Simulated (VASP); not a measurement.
# GaAs (P6_3mc) in VASP: single point with PBE

Aim: the single point of GaAs with PBE.

Everything below comes from runs of VASP 6.6.1. Logs are shortened: lines on timing, memory, paths and dates and some standing lists are left out, and cuts for length are marked.

**1. Starting point**

It takes space group P6_3mc (No. 186, hexagonal). The conventional cell has a = 3.994 Å, b = 3.994 Å, c = 6.585 Å, α = 90.00°, β = 90.00°, γ = 120.00°. Ga (site symmetry 3m) is surrounded by 4 As at 2.45 to 2.46 Å. As (site symmetry 3m) has 4 Ga at 2.45 to 2.46 Å as nearest neighbours.

The cell was built by a generator and needn't be a form met in nature.

**2. Single point, PBE**

Input file INCAR:

```
PREC = Accurate
ENCUT = 520
EDIFF = 1E-6
ISMEAR = 0
SIGMA = 0.01
LREAL = F
LASPH = T
NELM = 100
ALGO = Fast
ISIF = 2
LWAVE = F
LCHARG = F
GGA = PE
NBANDS = 26
```

Input file KPOINTS:

```
regular mesh
0
Gamma
  6 6 4
```

Input file POSCAR:

```
GaAs
1.0
    3.9943924372      0.0000000000      0.0000000000
   -1.9971962186      3.4592453233      0.0000000000
    0.0000000000      0.0000000000      6.5845663397
Ga As
2 2
Direct
    0.3333333333      0.6666666667      0.0005888395
    0.6666666667      0.3333333333      0.5005888395
    0.3333333333      0.6666666667      0.3744111605
    0.6666666667      0.3333333333      0.8744111605
```

Potentials or basis: VASP PAW PBE potentials, release 64 (Ga_d, As).

The run is started by

```
cat potpaw_PBE.64/Ga_d/POTCAR potpaw_PBE.64/As/POTCAR > POTCAR
mpirun -np 1 vasp_std > vasp.out
```

OUTCAR:

```text
PREC = Accurate
   ENCUT = 520
   EDIFF = 1E-6
   ISMEAR = 0
   LREAL = F
   LASPH = T
   NELM = 100
   ISIF = 2
   GGA = PE

 ion  position               nearest neighbor table
   1  0.333  0.667  0.001-   4 2.45   4 2.45   4 2.45   3 2.46
   2  0.667  0.333  0.501-   3 2.45   3 2.45   3 2.45   4 2.46
   3  0.333  0.667  0.374-   2 2.45   2 2.45   2 2.45   1 2.46
   4  0.667  0.333  0.874-   1 2.45   1 2.45   1 2.45   2 2.46

  LATTYP: Found a hexagonal cell.
 ALAT       =     3.9943924372
 C/A-ratio  =     1.6484525352

  Lattice vectors:

 A1 = (   3.9943924372,   0.0000000000,   0.0000000000)
 A2 = (  -1.9971962186,   3.4592453233,   0.0000000000)
 A3 = (   0.0000000000,   0.0000000000,   6.5845663397)

Analysis of symmetry for initial positions (statically):
=====================================================================
 Subroutine PRICEL returns:
 Original cell was already a primitive cell.

 Routine SETGRP: Setting up the symmetry group for a
 hexagonal supercell.

 Subroutine GETGRP returns: Found 12 space group operations
 (whereof  6 operations were pure point group operations)
 out of a pool of 24 trial point group operations.

The static configuration has the point symmetry C_3v.
 The point group associated with its full space group is C_6v.

Analysis of symmetry for dynamics (positions and initial velocities):
=====================================================================
 Subroutine PRICEL returns:
 Original cell was already a primitive cell.

 Routine SETGRP: Setting up the symmetry group for a
 hexagonal supercell.

 Subroutine GETGRP returns: Found 12 space group operations
 (whereof  6 operations were pure point group operations)
 out of a pool of 24 trial point group operations.

The dynamic configuration has the point symmetry C_3v.
 The point group associated with its full space group is C_6v.

 Subroutine INISYM returns: Found 12 space group operations
 (whereof  6 operations are pure point group operations),
 and found     1 'primitive' translations

----------------------------------------------------------------------------------------

                                     Primitive cell

  volume of cell :      90.9828

  direct lattice vectors                    reciprocal lattice vectors
     3.994392437  0.000000000  0.000000000     0.250350965  0.144540197  0.000000000
    -1.997196219  3.459245323  0.000000000     0.000000000  0.289080394  0.000000000
     0.000000000  0.000000000  6.584566340     0.000000000  0.000000000  0.151870290

  length of vectors
     3.994392437  3.994392437  6.584566340     0.289080394  0.289080394  0.151870290

  position of ions in fractional coordinates (direct lattice)
     0.333333333  0.666666667  0.000588839
     0.666666667  0.333333333  0.500588839
     0.333333333  0.666666667  0.374411161
     0.666666667  0.333333333  0.874411161

  ion indices of the primitive-cell ions
   primitive index   ion index
                 1           1
                 2           2
                 3           3
                 4           4

----------------------------------------------------------------------------------------

 KPOINTS: regular mesh

Automatic generation of k-mesh.
 Grid dimensions read from file:
 generate k-points for:    6    6    4

 Generating k-lattice:

  Cartesian coordinates                     Fractional coordinates (reciprocal lattice)
     0.041725161  0.024090033  0.000000000     0.166666667 -0.000000000  0.000000000
     0.000000000  0.048180066  0.000000000     0.000000000  0.166666667  0.000000000
     0.000000000  0.000000000  0.037967573     0.000000000  0.000000000  0.250000000

  Length of vectors
     0.048180066  0.048180066  0.037967573

  Shift w.r.t. Gamma in fractional coordinates (k-lattice)
     0.000000000  0.000000000  0.000000000

 Subroutine IBZKPT returns following result:
 ===========================================

 Found     21 irreducible k-points:

 Following reciprocal coordinates:
            Coordinates               Weight
  0.000000  0.000000  0.000000      1.000000
  0.166667  0.000000  0.000000      6.000000
  0.333333  0.000000  0.000000      6.000000
  0.500000  0.000000  0.000000      3.000000
  0.166667  0.166667  0.000000      6.000000
  0.333333  0.166667  0.000000     12.000000
[... 13 lines left out ...]
  0.333333  0.166667  0.500000     12.000000
  0.333333  0.333333  0.500000      2.000000
   k-points           NKPTS =     21   k-points in BZ     NKDIM =     21   number of bands    NBANDS=     26
   number of dos      NEDOS =    301   number of ions     NIONS =      4
   total plane-waves  NPLWV =  45000
   dimension x,y,z NGX =    30 NGY =   30 NGZ =   50
   dimension x,y,z NGXF=    60 NGYF=   60 NGZF=  100
   ions per type =               2   2
   NGX,Y,Z   is equivalent  to a cutoff of  12.49, 12.49, 12.62 a.u.
   NGXF,Y,Z  is equivalent  to a cutoff of  24.97, 24.97, 25.25 a.u.
 SYSTEM =  unknown system
   PREC   = accura    normal or accurate (medium, high low for compatibility)
   ISTART =      0    job   : 0-new  1-cont  2-samecut
   ICHARG =      2    charge: 1-file 2-atom 10-const
   ISPIN  =      1    spin polarized calculation?
   LNONCOLLINEAR =      F non collinear calculations
   LSORBIT =      F    spin-orbit coupling
   LASPH  =      T    aspherical Exc in radial PAW
   ENCUT  =  520.0 eV  38.22 Ry    6.18 a.u.   7.43  7.43 12.24*2*pi/ulx,y,z
   NELM   =    100;   NELMIN=  2; NELMDL= -5     # of ELM steps
   EDIFF  = 0.1E-05   stopping-criterion for ELM
   LREAL  =      F    real-space projection
   EDIFFG = 0.1E-04   stopping-criterion for IOM
   NSW    =      0    number of steps for IOM
   IBRION =     -1    ionic relax: 0-MD 1-quasi-New 2-CG
   NFREE  =      0    steps in history (QN), initial steepest desc. (CG)
   ISIF   =      2    stress and relaxation
   ISYM   =      2    0-nonsym 1-usesym 2-fastsym
   POTIM  = 0.5000    time-step for ionic-motion
   TEBEG  =    0.0;   TEEND  =   0.0 temperature during run
   PSTRESS=    0.0 pullay stress
   NELECT =      36.0000    total number of electrons
   NUPDOWN=      -1.0000    fix difference up-down
   EMIN   =  10.00;   EMAX   =-10.00  energy-range for DOS
   EFERMI =   0.00;   METHOD = LEGACY
   ISMEAR =     0;   SIGMA  =   0.01  broadening in eV -4-tet -1-fermi 0-gaus
   EFERMI_NEDOS =   21; number of points for ismear=-14 and -15
   IALGO  =     68    algorithm
   IMIX   =      4    mixing-type and parameters
     AMIX     =   0.40;   BMIX     =  1.00
     AMIX_MAG =   1.60;   BMIX_MAG =  1.00
  volume/ion in A,a.u.               =      22.75       153.50
  Fermi-wavevector in a.u.,A,eV,Ry     =   1.201866  2.271197 19.653356  1.444481
  Thomas-Fermi vector in A             =   2.337663
   LORBIT       =      0    0 simple, 1 ext, 2 COOP (PROOUT), +10 PAW based schemes
   GGA     = PE    functional components
   LHFCALC =     F    Hartree Fock is set to
   AEXX    =    0.0000 exact exchange contribution
   IVDW    =     0    specifies the selected vdW correction
   LEPSILON=     F    determine dielectric tensor
   LRPA    =     F    only Hartree local field effects (RPA)
 non-spin polarized calculation
 RMM-DIIS sequential band-by-band and
 Gauss-broadening in eV      SIGMA  =   0.01
  energy-cutoff  :      520.00
  volume of cell :       90.98
 maximum number of plane-waves:      2472
 NGX is ok and might be reduce to    30
   NGX = 15   NGY = 15   NGZ = 25

 number of electron      35.9999964 magnetization

 Free energy of the ion-electron system (eV)
  ---------------------------------------------------
  ext. energy  EPLUGINS =         0.00000000
  ---------------------------------------------------
  free energy    TOTEN  =       -16.44450530 eV

  energy without entropy =      -16.44450530  energy(sigma->0) =      -16.44450530

 E-fermi :   4.0716     XC(G=0):  -9.5493

 val. band max:        3.9712074980   @ k =   0.0000   0.0000   0.0000
 cond. band min:       4.4399424341   @ k =   0.0000   0.0000   0.0000
 fundamental gap:      0.4687349361
 Fermi energy:         4.0716135784

 k-point     1 :       0.0000    0.0000    0.0000
  band No.  band energies     occupation
      1     -11.0122      2.00000
      2     -10.9357      2.00000
      3     -10.9313      2.00000
      4     -10.9313      2.00000
      5     -10.9189      2.00000
      6     -10.9189      2.00000
[... 18 lines left out ...]
     25       9.3483      0.00000
     26      11.9349      0.00000

 k-point     2 :       0.1667    0.0000    0.0000
  band No.  band energies     occupation
      1     -11.0199      2.00000
      2     -10.9540      2.00000
      3     -10.9297      2.00000
      4     -10.9257      2.00000
      5     -10.9117      2.00000
      6     -10.9115      2.00000
[... 18 lines left out ...]
     25      10.3779      0.00000
     26      10.4256      0.00000

 k-point     3 :       0.3333    0.0000    0.0000
  band No.  band energies     occupation
      1     -11.0347      2.00000
      2     -10.9947      2.00000
      3     -10.9199      2.00000
      4     -10.9171      2.00000
      5     -10.8978      2.00000
      6     -10.8971      2.00000
[... 18 lines left out ...]
     25      11.3058      0.00000
     26      11.8830      0.00000

 k-point     4 :       0.5000    0.0000    0.0000
  band No.  band energies     occupation
      1     -11.0408      2.00000
      2     -11.0144      2.00000
      3     -10.9157      2.00000
      4     -10.9144      2.00000
      5     -10.8917      2.00000
      6     -10.8896      2.00000
[... 18 lines left out ...]
     25      11.9548      0.00000
     26      12.8432      0.00000
[... 409 lines left out ...]
      1     -11.0066      2.00000
      2     -11.0066      2.00000
      3     -10.9143      2.00000
      4     -10.9143      2.00000
      5     -10.9086      2.00000
      6     -10.9086      2.00000
[... 18 lines left out ...]
     25      10.3831      0.00000
     26      10.3831      0.00000

 k-point    20 :       0.3333    0.1667    0.5000
  band No.  band energies     occupation
      1     -11.0225      2.00000
      2     -11.0225      2.00000
      3     -10.9073      2.00000
      4     -10.9073      2.00000
      5     -10.9036      2.00000
      6     -10.9036      2.00000
[... 18 lines left out ...]
     25      11.3927      0.00000
     26      11.3930      0.00000

 k-point    21 :       0.3333    0.3333    0.5000
  band No.  band energies     occupation
      1     -11.0248      2.00000
      2     -11.0248      2.00000
      3     -10.9048      2.00000
      4     -10.9048      2.00000
      5     -10.9033      2.00000
      6     -10.9033      2.00000
[... 18 lines left out ...]
     25      11.5173      0.00000
     26      11.7998      0.00000

------------------------ aborting loop because EDIFF is reached ----------------------------------------

  FORCE on cell =-STRESS in cart. coord.  units (eV):
  Direction    XX          YY          ZZ          XY          YZ          ZX
  --------------------------------------------------------------------------------------
  -------------------------------------------------------------------------------------
  Total        1.6963260      1.6963260      1.6269785      0.0000000      0.0000000     -0.0000000
  in kB       29.8717479     29.8717479     28.6505603      0.0000000      0.0000000     -0.0000000
  external PRESSURE =      29.4646853 kB  Pullay stress =       0.0000000 kB

 VOLUME and BASIS-vectors are now :
 -----------------------------------------------------------------------------
  energy-cutoff  :      520.00
  volume of cell :       90.98
      direct lattice vectors                 reciprocal lattice vectors
     3.994392437  0.000000000  0.000000000     0.250350965  0.144540197  0.000000000
    -1.997196219  3.459245323  0.000000000     0.000000000  0.289080394  0.000000000
     0.000000000  0.000000000  6.584566340     0.000000000  0.000000000  0.151870290

 POSITION                                       TOTAL-FORCE (eV/Angst)
 -----------------------------------------------------------------------------------
     -0.00000      2.30616      0.00388        -0.000000      0.000000     -0.000993
      1.99720      1.15308      3.29616         0.000000     -0.000000     -0.000993
     -0.00000      2.30616      2.46534        -0.000000      0.000000      0.000993
      1.99720      1.15308      5.75762        -0.000000      0.000000      0.000993
 -----------------------------------------------------------------------------------
    total drift:                               -0.000000     -0.000000      0.000859

  FREE ENERGIE OF THE ION-ELECTRON SYSTEM (eV)
  ---------------------------------------------------
  free  energy   TOTEN  =       -16.4445052969 eV

  energy  without entropy=      -16.4445052969  energy(sigma->0) =      -16.44450530
```

Wall time 74 s (1 thread of Intel Xeon Platinum 8375C at 2.90GHz (Ice Lake), shared host); peak memory 0.22 GiB.

Results:

```yaml
Free_energy: -16.4445 eV
Pressure: 2.9 GPa
Band_gap_on_the_k_mesh: 0.47 eV, direct
```

A k mesh can miss the band edges.
